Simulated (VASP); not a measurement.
A VASP 6.6.1 single-point calculation on RbH

INCAR

```
EDIFF = 1E-7
NBANDS = 12
LASPH = .TRUE.
LWAVE = .FALSE.
LREAL = .FALSE.
IMIX = 1
IBRION = -1
ISIF = 2
SIGMA = 0.02
GGA = PE
NELM = 120
NSW = 0
AMIX = 0.1
ENCUT = 520
LCHARG = .FALSE.
PREC = Accurate
ISMEAR = -1
```

KPOINTS

```
KPOINTS created by Atomic Simulation Environment
0
Gamma
8 8 8
0 0 0
```

POSCAR

```
Rb H
 1.0000000000000000
    -0.0000000000000000    3.0021212701371387    3.0021212701371387
     3.0021212701371387   -0.0000000000000000    3.0021212701371387
     3.0021212701371387    3.0021212701371387    0.0000000000000000
 Rb  H
   1   1
Cartesian
  0.0000000000000000  0.0000000000000000  0.0000000000000000
  3.0021212701371383  3.0021212701371383  3.0021212701371383
```

The recommended PBE PAW datasets give the neutral cell 10 valence electrons.

Command

```
mpirun -np 1 vasp_std
```

Problem. Predict the outcome of this run.

Solution. It converged. Results: gap between bands v and c on the k mesh 2.91 eV; least direct gap on the k mesh 2.91 eV; pressure 0.3 GPa. Band v is the last that the valence electrons fill when counted band by band, and c is the next.

OSZICAR

```
N       E                     dE             d eps       ncg     rms          rms(c)
DAV:   1     0.319323988626E+02    0.31932E+02   -0.42765E+03   696   0.695E+02
DAV:   2    -0.343945128619E+01   -0.35372E+02   -0.34482E+02   820   0.129E+02
DAV:   3    -0.530373763241E+01   -0.18643E+01   -0.18603E+01   960   0.260E+01
DAV:   4    -0.536427346038E+01   -0.60536E-01   -0.60527E-01   920   0.379E+00
DAV:   5    -0.536585352459E+01   -0.15801E-02   -0.15801E-02   976   0.409E-01    0.410E+00
DAV:   6    -0.517116497178E+01    0.19469E+00   -0.28351E-02   808   0.642E-01    0.359E+00
DAV:   7    -0.502429294938E+01    0.14687E+00   -0.27851E-02   824   0.643E-01    0.317E+00
DAV:   8    -0.491520101460E+01    0.10909E+00   -0.21212E-02   848   0.565E-01    0.280E+00
DAV:   9    -0.483479115821E+01    0.80410E-01   -0.15313E-02   812   0.469E-01    0.248E+00
DAV:  10    -0.477593016798E+01    0.58861E-01   -0.12182E-02   816   0.410E-01    0.221E+00
...
DAV:  81    -0.463837177366E+01   -0.30685E-06   -0.20501E-08   704   0.661E-04    0.322E-03
DAV:  82    -0.463837203898E+01   -0.26532E-06   -0.17732E-08   680   0.615E-04    0.294E-03
DAV:  83    -0.463837226808E+01   -0.22910E-06   -0.15338E-08   672   0.572E-04    0.269E-03
DAV:  84    -0.463837246623E+01   -0.19815E-06   -0.13262E-08   672   0.533E-04    0.245E-03
DAV:  85    -0.463837263743E+01   -0.17120E-06   -0.11472E-08   660   0.496E-04    0.224E-03
DAV:  86    -0.463837278536E+01   -0.14792E-06   -0.99176E-09   620   0.462E-04    0.205E-03
DAV:  87    -0.463837291318E+01   -0.12783E-06   -0.85787E-09   608   0.432E-04    0.187E-03
DAV:  88    -0.463837302369E+01   -0.11051E-06   -0.74418E-09   552   0.408E-04    0.171E-03
DAV:  89    -0.463837311917E+01   -0.95479E-07   -0.64281E-09   448   0.386E-04
   1 F= -.46383731E+01 E0= -.46383731E+01  d E =-.753966E-12
```

On sound settings PBE gives a gap of 2.91 eV on its mesh and a pressure of 0.3 GPa for the intended cell.

The VASP run behind this (2 atoms in its input) took 2.2 min of wall time on one MPI rank of Intel Xeon Platinum 8488C. The host was shared with other jobs, which can slow a run.
